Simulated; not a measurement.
Input

```yaml
crystal:
  lattice:
    - [3.5552589273, 0.0, 0.0]
    - [-1.7776294636, 3.0789445481, 0.0]
    - [0.0, 0.0, 5.7290933744]
  atoms:
    - { symbol: Dy, position: [0.3333333333, 0.6666666667, 0.25], spin: 4.7 }
    - { symbol: Dy, position: [0.6666666667, 0.3333333333, 0.75], spin: 4.7 }
hamiltonian:
  xc: pbesol
  pseudopotentials:
    kind: paw
    paw:
      Dy: "pseudopotentials/Dy.paw"
basis:
  ecutwfc: 420
  fft_grid_basis: typed
kpoints:
  mp_grid: { grid: [14, 14, 8], shift: [0, 0, 0] }
magnetization:
  spin_polarized: true
scf:
  occupations: { method: fermi_dirac, width: 0.05 }
output:
  stress: true
```

Output

```
Warning: the record states the generating functional pbe (its physics header spells it `PBE`), which answers neither for hamiltonian.xc's functional nor for the pbesol family's — results may be inconsistent (PPs are generated against a specific XC)
Warning: where this run starts from atoms, the 4f shell of Dy (site 0, from 0) starts with a moment of 4.54 μB, by Hund's first rule and in the place of the 4.70 μB that the deck gives it, the electrons of either spin spread evenly over its orbitals. The first iterations hold it so, then one of them chooses the order of the orbitals in the run's own bands; that SCF has its whole band count from the start. From atoms the spins of two such shells start parallel, and a state with them opposed can lie lower; the other sense is tried behind the close alone, where the run goes by scf.lower_state_search: standard or full and nothing bars that. To start from spheres of the given moment, with no order chosen, type scf.initial_density.shell_occupations: []
Warning: where this run starts from atoms, the 4f shell of Dy (site 1, from 0) starts with a moment of 4.54 μB, by Hund's first rule and in the place of the 4.70 μB that the deck gives it, the electrons of either spin spread evenly over its orbitals. The first iterations hold it so, then one of them chooses the order of the orbitals in the run's own bands; that SCF has its whole band count from the start. From atoms the spins of two such shells start parallel, and a state with them opposed can lie lower; the other sense is tried behind the close alone, where the run goes by scf.lower_state_search: standard or full and nothing bars that. To start from spheres of the given moment, with no order chosen, type scf.initial_density.shell_occupations: []
Engine: dft, aarch64-unknown-linux-gnu
Pseudopotentials: kind: paw
Pseudopotential: Dy, paw, valence charge 20, recommended cutoff 420 eV (normal) 
Functional definition: PBEsol
  exchange = pbesol_x
  correlation = pbesol_c
Crystal: 2 atoms, lattice volume = 62.713 Å³
Basis set: ecut = 420 eV, 1237 PW (Γ)
Bands: 30, of which v1, the nominal top of the filled ones, is band 20 counted from 1 (19 counted from 0)
Symmetry: 24 space group operations
Space group: P63/mmc (ITA 194), of the structure as read, at distance tolerance 4.0e-5 Å
Magnetic group: BNS 194.263 (UNI 1493), of the structure as read, at distance tolerance 4.0e-5 Å
k-points: 120 of 1568
Non-local potential: Dy, projectors of the file, l = 0: 3, l = 1: 2, l = 2: 2, l = 3: 3
PAW form: soft (Blöchl's): semilocal exchange-correlation on the pseudo side does not see the compensation charge
PAW frozen core: Dy, regenerated for the run's functional, and the local potential with it (the file was generated under x = pbe(κ = 0.804, μ = 0.2195149727645171), c = pbe(β = 0.06672455060314922))
PAW one-centre angular grid: Dy, 590 points (default); XC on 64 Gauss nodes
Initial density: superposition of atomic densities (chi_scale 0.1, normalization cell)
Initial wavefunctions: pseudopotential atomic-orbital guess
Functional: x = pbesol(κ = 0.804, μ = 0.12345679012345678), c = pbesol(β = 0.046)
SCF iter   1: F=—  HF=-20994.094202 eV  |F-HF|=—  |Δ(HF+E_count)|=         —  Δρ=2.92e-2 (↑5.97e-3 ↓2.92e-2)  dr2=5.98e-1  dr2_m=9.29e-2  M=9.186 μB ∫|m|=9.226 μB  β_m=0.30  ethr=3.10e-3  ⟨swp⟩=5.4  Hψ=26315  notcnv=0  defer=62
spin=Collinear: Kerker preconditioning applied to the charge; magnetization (m = ρ↑ − ρ↓) channel mixes plain (no charge-response kernel on spin).
SCF iter   2: F=—  HF=-20992.988488 eV  |F-HF|=—  |Δ(HF+E_count)|=    1.11e0  Δρ=2.01e-2 (↑3.91e-3 ↓2.01e-2)  dr2=2.39e-1  dr2_m=6.37e-2  M=9.192 μB ∫|m|=9.239 μB  β_m=0.65  ethr=1.49e-3  ⟨swp⟩=2.7  Hψ=14210  notcnv=0  defer=3
SCF iter   3: F=—  HF=-20993.365027 eV  |F-HF|=—  |Δ(HF+E_count)|=   3.77e-1  Δρ=1.63e-2 (↑6.41e-3 ↓1.63e-2)  dr2=2.82e-1  dr2_m=1.44e-2  M=9.226 μB ∫|m|=9.351 μB  β_m=0.55  ethr=5.97e-4  ⟨swp⟩=2.8  Hψ=12775  notcnv=0  defer=3
SCF iter   4: F=—  HF=-20992.106313 eV  |F-HF|=—  |Δ(HF+E_count)|=    1.26e0  Δρ=2.56e-3 (↑1.48e-3 ↓2.56e-3)  dr2=8.57e-3  dr2_m=1.15e-3  M=9.229 μB ∫|m|=9.378 μB  β_m=0.77  ethr=5.97e-4  ⟨swp⟩=3.0  Hψ=15332  notcnv=0  defer=4
SCF iter   5: F=—  HF=-20992.051623 eV  |F-HF|=—  |Δ(HF+E_count)|=         —  Δρ=1.69e-2 (↑1.05e-3 ↓1.69e-2)  dr2=2.56e-2  dr2_m=4.11e-2  M=9.343 μB ∫|m|=9.411 μB  β_m=0.77  ethr=2.14e-5  ⟨swp⟩=2.0  Hψ=15152  notcnv=0  defer=4
...
SCF iter  24: F=—  HF=-20992.602024 eV  |F-HF|=—  |Δ(HF+E_count)|=   3.90e-6  Δρ=1.15e-5 (↑1.59e-6 ↓1.15e-5)  dr2=3.27e-8  dr2_m=1.72e-8  M=9.477 μB ∫|m|=9.479 μB  β_m=0.93  ethr=8.49e-11  ⟨swp⟩=3.0  Hψ=37622  notcnv=0  defer=61
SCF iter  25: F=—  HF=-20992.602027 eV  |F-HF|=—  |Δ(HF+E_count)|=   2.20e-6  Δρ=9.27e-6 (↑2.65e-6 ↓9.27e-6)  dr2=2.79e-8  dr2_m=1.05e-8  M=9.477 μB ∫|m|=9.479 μB  β_m=0.97  ethr=8.18e-11  ⟨swp⟩=3.2  Hψ=39020  notcnv=0  defer=59
SCF iter  26: F=—  HF=-20992.602027 eV  |F-HF|=—  |Δ(HF+E_count)|=   5.02e-7  Δρ=9.35e-6 (↑1.34e-6 ↓9.35e-6)  dr2=3.07e-8  dr2_m=1.38e-8  M=9.477 μB ∫|m|=9.479 μB  β_m=0.98  ethr=6.98e-11  ⟨swp⟩=3.2  Hψ=35369  notcnv=0  defer=59
SCF iter  27: F=—  HF=-20992.602027 eV  |F-HF|=—  |Δ(HF+E_count)|=   1.21e-7  Δρ=3.03e-6 (↑6.72e-7 ↓3.03e-6)  dr2=3.54e-9  dr2_m=1.70e-9  M=9.477 μB ∫|m|=9.479 μB  β_m=0.99  ethr=6.98e-11  ⟨swp⟩=2.0  Hψ=29011  notcnv=0  defer=61
SCF iter  28: F=—  HF=-20992.602027 eV  |F-HF|=—  |Δ(HF+E_count)|=   1.98e-8  Δρ=9.36e-7 (↑2.93e-7 ↓9.36e-7)  dr2=8.00e-10  dr2_m=9.68e-11  M=9.477 μB ∫|m|=9.479 μB  β_m=1.00  ethr=8.85e-12  ⟨swp⟩=2.8  Hψ=35295  notcnv=0  defer=61
SCF iter  29: F=-20992.602027 eV  HF=-20992.602027 eV  |F-HF|=2.92e-8  |Δ(HF+E_count)|=   2.30e-9  Δρ=7.68e-6 (↑7.18e-7 ↓7.68e-6)  dr2=2.74e-8  dr2_m=8.27e-9  M=9.477 μB ∫|m|=9.479 μB  ethr=2.00e-12  ⟨swp⟩=2.5  Hψ=59829  notcnv=0
SCF 2 converged in 29 iterations: F = -20992.602027 eV  dr2 = 2.74e-8
SCF converged after 29 iterations
Magnetization: 9.4768 μB (24.7384 up, 15.2616 down)
Absolute magnetization: 9.4783 μB (∫|ρ↑−ρ↓|, with the PAW one-centre terms)
Spin contamination: 0.1316 ħ² per cell (⟨S²⟩ above its minimum at these occupations)
Per-site moments (μB) at R_I (Å): [(4.697906806656845, 1.453669922725848), (4.697906806656845, 1.453669922725848)]
Free energy (F): -20992.602027 eV
Harris-Foulkes:  -20992.602027 eV  (|F-HF|=2.92e-8)
Internal energy: -20992.493953 eV  (E = F + TS)
E sigma→0 (E₀):  -20992.547990 eV
Entropy (-TS):   -0.108074 eV (-54.037 meV/atom)
Fermi energy:    12.356956 eV
--- Per-component energies (eV) ---
  E_band       = -6.766522
  E_kinetic    = 733.108743
  E_local      = -6882.359103  (includes V_loc(G=0)·N_el)
  E_nonlocal   = 1561.408320
  E_hartree    = 2838.201266
  E_xc         = -362.103387
  E_vxc        = -417.891989  (∫ρ·V_xc dr)
  E_paw        = -13607.108152  (= ΣΔE_a)
  E_vpaw       = -677.452455  (= ΣTr[D̂ρ^β])
  E_aug_tail   = -0.000005  (compensation charges beyond the density's cutoff)
  E_ewald      = -5275.269454
  E_core_change = 1.627818  (= ΣΔE_core)
  E_smearing   = -0.108074  (= −TS)
  E_closure    = 0.000000  (closes the sum)
  Σ components = -20992.602027   (vs F -20992.602027, Δ=0.00e0)
--- Stress (GPa, compression-positive) ---
       -0.391928       0.110400       0.000000
        0.110400      -0.519407      -0.000000
        0.000000      -0.000000      -0.926743
  P = ⅓ Tr σ = -0.6127 GPa (-6.127 kbar)
--- Band table (eV; the first three rows and the last of 570) ---
  k-point 0 ↑: bands = ["-34.6318", "-34.5699", "-10.8560", "-10.2355", "-10.2353", "-10.1339", "-10.1338", "-10.1180", "7.2649", "8.8267", "8.8458", "8.8603", "8.8670", "8.9159", "8.9289", "8.9346", "8.9462", "9.4635", "9.4692", "9.4787", "9.5617", "9.5718", "9.5845", "10.2152", "13.5589", "14.3909", "14.4064", "14.4979", "15.0583", "15.0745"]
  k-point 1 ↑: bands = ["-34.6295", "-34.5723", "-10.8298", "-10.2317", "-10.2315", "-10.1482", "-10.1378", "-10.1377", "7.3780", "8.8251", "8.8438", "8.8630", "8.8700", "8.9117", "8.9272", "8.9360", "8.9483", "9.4607", "9.4763", "9.4777", "9.5634", "9.5672", "9.5845", "10.1450", "13.4424", "14.3352", "14.3503", "14.3934", "14.9678", "14.9838"]
  k-point 2 ↑: bands = ["-34.6228", "-34.5790", "-10.7545", "-10.2341", "-10.2206", "-10.2200", "-10.1489", "-10.1488", "7.7048", "8.8230", "8.8385", "8.8673", "8.8801", "8.9019", "8.9228", "8.9399", "8.9512", "9.4604", "9.4735", "9.4891", "9.5540", "9.5678", "9.5845", "9.8971", "13.2496", "14.1146", "14.2523", "14.2667", "14.7527", "14.7681"]
  k-point 284 ↓: bands = ["-32.5246", "-32.5246", "-9.4080", "-9.4080", "-8.8280", "-8.8280", "-8.8234", "-8.8234", "10.8076", "10.8076", "12.1012", "12.1012", "12.2407", "12.2407", "12.3224", "12.3224", "12.8271", "12.8271", "12.9264", "12.9264", "12.9987", "12.9987", "13.0441", "13.0441", "13.1580", "13.1580", "14.7111", "14.7111", "16.3117", "16.3117"]
```

The f occupation was not exhaustively searched.

Timing: the PBEsol equation of state behind this (2 atoms in its input) took 3.4 min on 4 threads (processor not recorded). The program was a development build.
